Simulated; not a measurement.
## PO2: the change of energy above lowest point and pressure with volume per atom

Equation of state of a cubic crystal from periodic Kohn-Sham density functional theory without spin; pressure corrected for the finite basis. The results are calculated, by a development build.

Cell of the first row (space group Fm-3m, No. 225):
```
PO2
1.0
      0.0000     2.3216     2.3216
      2.3216     0.0000     2.3216
      2.3216     2.3216     0.0000
P O
1 2
Direct
  0.00000 0.00000 0.00000
  0.25000 0.25000 0.25000
  0.75000 0.75000 0.75000
```

Settings of every row: formula PO2; structure type fluorite; functional r2SCAN; spin treatment none; k mesh 12x12x12; occupation method fermi-dirac; occupation width 0.1 eV; wave cutoff 1050 eV; datasets hand-made PAW; density cutoff ratio 5; xc grid level 2.

Limits: a cubic model structure, not a phase known at ambient conditions; modest k-mesh, values are not fully converged in k; the SCF threshold is loose for a stress in some rows.

| row | volume per atom (Å³) | energy above lowest point (meV/atom) | pressure (GPa) |
| --- | --- | --- | --- |
| 1 | 8.341 | 18.08 | 12.629 |
| 2 | 8.614 | ? | ? |
| 3 | 8.886 | 0 | -1.293 |
| 4 | 9.158 | 7.03 | -6.846 |
| 5 | 9.43 | 22.8 | -11.619 |

Question: what energy above lowest point and pressure should row 2 give?

Worked fit of energy above lowest point. Take u = (V_r/V)^(2/3) − 1 with V_r = 9.022 Å³ an atom, which is twice the finite (Eulerian) strain; such expansions in the strain, on which the Birch-Murnaghan equation of state is built, carry the rest volume and the bulk modulus. The shown rows have u = 0.05371, 0.01018, -0.00992, -0.02906. Least squares give energy above lowest point = 2.346 − 353.78 × u + 12041.4 × u² meV/atom; a straight line predicts inner rows, each left out in turn, worse (root mean square 13 against 0.022 meV/atom). The rows lie off it by 0.00, 0.01, -0.01, 0.00. Its lowest point lies at u = 0.0147, or V = 8.827 Å³ an atom, and the curvature there gives the bulk modulus at fixed shape and fractions, B = (4/9)(1 + u)² E″(u)/V = 200 GPa. The withheld row has u = 0.03133, so the fit gives 2.346 − 353.78 × (0.03133) + 12041.4 × (0.03133)² = 3.08 meV/atom.

The calculation gave 3.14 meV/atom. The fit lies 0.06 meV/atom (1.9 % of the value, 0.26 % of the column's range) below it; its largest miss of a shown row is 0.01 meV/atom.

Worked fit of pressure. Take u = (V_r/V)^(2/3) − 1 with V_r = 9.022 Å³ an atom, which is twice the finite (Eulerian) strain; such expansions in the strain, on which the Birch-Murnaghan equation of state is built, carry the rest volume and the bulk modulus. The shown rows have u = 0.05371, 0.01018, -0.00992, -0.02906. Least squares give pressure = −4.1745 + 276.077 × u + 684.79 × u² GPa; a straight line predicts inner rows, each left out in turn, worse (root mean square 0.71 against 0.00032 GPa). All shown rows lie on it to the printed digit. The pressure vanishes at u = 0.0146, or V = 8.828 Å³ an atom, and there the bulk modulus at fixed shape and fractions is B = −V dP/dV = (2/3)(1 + u) dP/du = 200 GPa. The withheld row has u = 0.03133, so the fit gives −4.1745 + 276.077 × (0.03133) + 684.79 × (0.03133)² = 5.147 GPa.

The calculation gave 5.153 GPa. The fit lies 0.006 GPa (0.025 % of the column's range) below it; its largest miss of a shown row is 0.000 GPa.
